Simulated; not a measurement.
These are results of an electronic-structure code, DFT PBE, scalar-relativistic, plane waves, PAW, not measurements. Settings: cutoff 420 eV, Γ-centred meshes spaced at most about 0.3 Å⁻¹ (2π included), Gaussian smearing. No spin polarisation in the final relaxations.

These are static total energies at zero pressure.

Two relaxed structures of HfSn3S8:

A.

```
CELL_PARAMETERS angstrom
3.68970 0.00000 0.00000
-1.84485 3.19537 0.00000
0.00000 0.00000 27.27388
ATOMIC_POSITIONS crystal
Hf 0.00000 0.00000 0.50000
Sn 0.00000 0.00000 0.00000
Sn 0.00000 0.00000 0.25159
Sn 0.00000 0.00000 0.74841
S 0.33333 0.66667 0.05436
S 0.33333 0.66667 0.30595
S 0.33333 0.66667 0.55240
S 0.33333 0.66667 0.80277
S 0.66667 0.33333 0.19723
S 0.66667 0.33333 0.44760
S 0.66667 0.33333 0.69405
S 0.66667 0.33333 0.94564
```

B.

```
CELL_PARAMETERS angstrom
3.73506 2.15644 6.04792
-3.73506 2.15644 6.04792
0.00000 -4.31288 6.04792
ATOMIC_POSITIONS crystal
Hf 0.50000 0.50000 0.50000
Sn 0.50000 0.00000 0.50000
Sn 0.50000 0.50000 0.00000
Sn 0.00000 0.50000 0.50000
S 0.74647 0.74647 0.74647
S 0.74507 0.26010 0.74507
S 0.74507 0.74507 0.26010
S 0.26010 0.74507 0.74507
S 0.25353 0.25353 0.25353
S 0.25493 0.73990 0.25493
S 0.25493 0.25493 0.73990
S 0.73990 0.25493 0.25493
```

**Question.** Which is lower in energy, and by how much?

**Answer.** A is lower, by 56 meV/atom. A has Hf and Sn ordered on cadmium iodide sites, space group P-3m1 (No. 164), 26.8 Å³/atom and a gap of 1.21 eV on its mesh; B has space group R-3m (No. 166), 24.4 Å³/atom and a gap of 0.72 eV. In A, Hf has 6 S at 2.57 Å; around Sn on a site of symmetry -3m lie 6 S at 2.60 Å; S on its first site is surrounded by 3 Sn at 2.60 Å; 4 more sites not described. In B, around Hf lie 6 S at 2.58 Å; Sn is surrounded by 6 S at 2.60–2.61 Å; S on a site of symmetry 3m has 3 Sn at 2.60 Å; 1 more site not described. Both come from invented guesses.

No dispersion correction is applied, so the spacing and binding between layers, chains or molecules are poorly described (P-3m1), and this can change margins and order among such cells. These runs have no spin–orbit coupling, which can matter for Hf. Kohn–Sham gaps at this level usually fall short of measured ones. Cells relaxed within their symmetry can be saddle points.

Cost: of two of the runs behind this (PBE cell relaxation; inputs of 12 atoms), the shorter took 34 s of wall time and the longer 3 min, on one thread of Intel Xeon 6975P-C (Granite Rapids). Launch command: `dft run input.yaml --threads 1 --pin off --max-ram 2560MiB --backend cpu --events-out ev --progress --plain --runs-dir out`. The hosts were shared with other jobs. The program was a development build.
